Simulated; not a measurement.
All numbers below come from an electronic-structure code, DFT PBE, scalar-relativistic, plane waves, PAW. Several structures of Ge2SbO4 were relaxed, and the powder pattern of one of them was computed from 10° to 70° in 2θ (λ = 1.5406 Å; lines under 1 % are left out).

Cu Kα1 powder pattern (kinematic, no thermal factors).
2θ (°) (relative intensity): 12.66 (37), 20.09 (20), 24.79 (100), 28.13 (81), 28.20 (3), 33.19 (67), 33.63 (80), 34.79 (22), 34.98 (4), 36.49 (3), 37.03 (20), 37.70 (4), 38.62 (22), 40.80 (3), 42.65 (1), 43.75 (4), 47.87 (14), 48.21 (9), 48.94 (24), 49.90 (30), 50.84 (14), 51.57 (2), 52.77 (20), 53.69 (29), 53.87 (2), 54.76 (10), 56.68 (15), 57.97 (4), 58.16 (7), 58.19 (5), 58.33 (1), 60.24 (8), 60.76 (2), 61.14 (1), 61.40 (4), 62.67 (4), 62.79 (14), 63.10 (3), 64.21 (10), 64.31 (11), 64.45 (14), 65.26 (4), 66.72 (16), 68.37 (1), 69.66 (7)

Problem. Which structure gives it?
A. Space group C2/m (No. 12), monoclinic, a = 14.326 Å, b = 3.245 Å, c = 4.888 Å, β = 102.7°. Around Ge lie 3 O at 1.91–2.01 Å; Sb has 6 O at 2.18–2.19 Å; around O on its first site lie 1 Ge at 1.91 Å and 2 Sb at 2.18 Å; 1 more site not described.
B. Space group P-3m1 (No. 164), trigonal, a = 2.955 Å, c = 16.245 Å. Ge is surrounded by 6 O at 1.96 Å; around Sb lie 6 Sb at 2.95 Å; around O on its first site lie 3 Ge at 1.96 Å; 1 more site not described.
C. Space group P1 (No. 1), triclinic, a = 4.742 Å, b = 5.218 Å, c = 5.467 Å, α = 88.7°, β = 85.6°, γ = 68.0°. Ge on its first site has 3 O at 1.82–1.86 Å; Sb has 2 O at 1.99–2.05 Å and 1 Ge at 2.73 Å; O on its first site is surrounded by 1 Ge at 1.81 Å and 1 Sb at 2.05 Å; 4 more sites not described.
D. Space group Cm (No. 8), monoclinic, a = 12.212 Å, b = 2.948 Å, c = 6.017 Å, β = 111.1°. Ge on its first site has 3 O at 1.82–1.89 Å; Sb is surrounded by 1 O at 2.04 Å and 2 Sb at 2.95 Å; around O on its first site lie 2 Ge at 1.89 Å and 1 Ge at 2.11 Å; 4 more sites not described.

Solution. A. Its strongest line, at 2θ = 24.79°, has d = λ/(2 sin θ) = 3.589 Å and is the (2 0 1) reflection of the conventional C2/m cell with a = 14.326 Å, b = 3.245 Å, c = 4.888 Å, β = 102.7°. The others have their strongest lines at 16.4° (B); 27.0° (C); 33.9° (D).

The cells needn't be stable.
